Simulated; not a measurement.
Sb started on a N site in zincblende BN, 64 atoms, charge 0

All numbers come from an electronic-structure code (PAW, plane waves, no spin–orbit coupling) at the single k point (¼, ¼, ¼) without its symmetry partners. The atoms were relaxed with PBEsol in a fixed cell; other functionals are single points on those atoms unless said otherwise. The valence top and gap of the host come from its small cell on a dense mesh, with the band extrema sought between the mesh points, lined up by the mean potential, PBEsol gap 4.30 eV, HSE06 gap 5.80 eV.

Cell: a = 7.212 Å, b = 7.212 Å, c = 7.212 Å, α = 90.00°, β = 90.00°, γ = 90.00°.

Nearest atoms after relaxation, from the placed atom (for vacancies from the middle of the vacant sites): B at 1.92 Å, B at 1.92 Å, B at 1.92 Å, B at 1.93 Å, N at 2.64 Å, N at 2.64 Å, N at 2.64 Å, N at 2.65 Å.

Chemical potentials μ are those of reference phases of the elements at zero temperature by the same functional (the usual solids, diamond for C, grey Sn, and the molecules H2, N2, O2, F2, Cl2, Br2 and S8).

```tsv
functional	E(defect) − E(host) − Σ nμ + q·E_VBM (eV)	monopole (eV)	alignment (eV)	formation energy at E_F = VBM (eV)	moment (μB)	wall time, shared host
PBEsol	17.07	0.00	0.00	17.07	0 (no spin)	7.2 s on NVIDIA H100 (relaxation)
```

Problem. Estimate the formation energy and moment that HSE06 gives on these atoms.

Solution. 17.58 eV at E_F = VBM, moment 0 (no spin).

HSE06 one-electron levels near the gap (the ten most localised at most), from the host's valence top:

| level (eV) | spin | filling | atoms sharing it | element of the atom with most weight |
| --- | --- | --- | --- | --- |
| 1.67 | both | 2.00 | 8.0 | B |
| 2.08 | both | 2.00 | 9.6 | Sb |
| 2.08 | both | 2.00 | 9.6 | Sb |

All elements are taken at their own reference at once; growth conditions shift these energies, within the limits that competing phases set.

One k point and a cell of this size can leave errors of several tenths of an eV in such numbers.
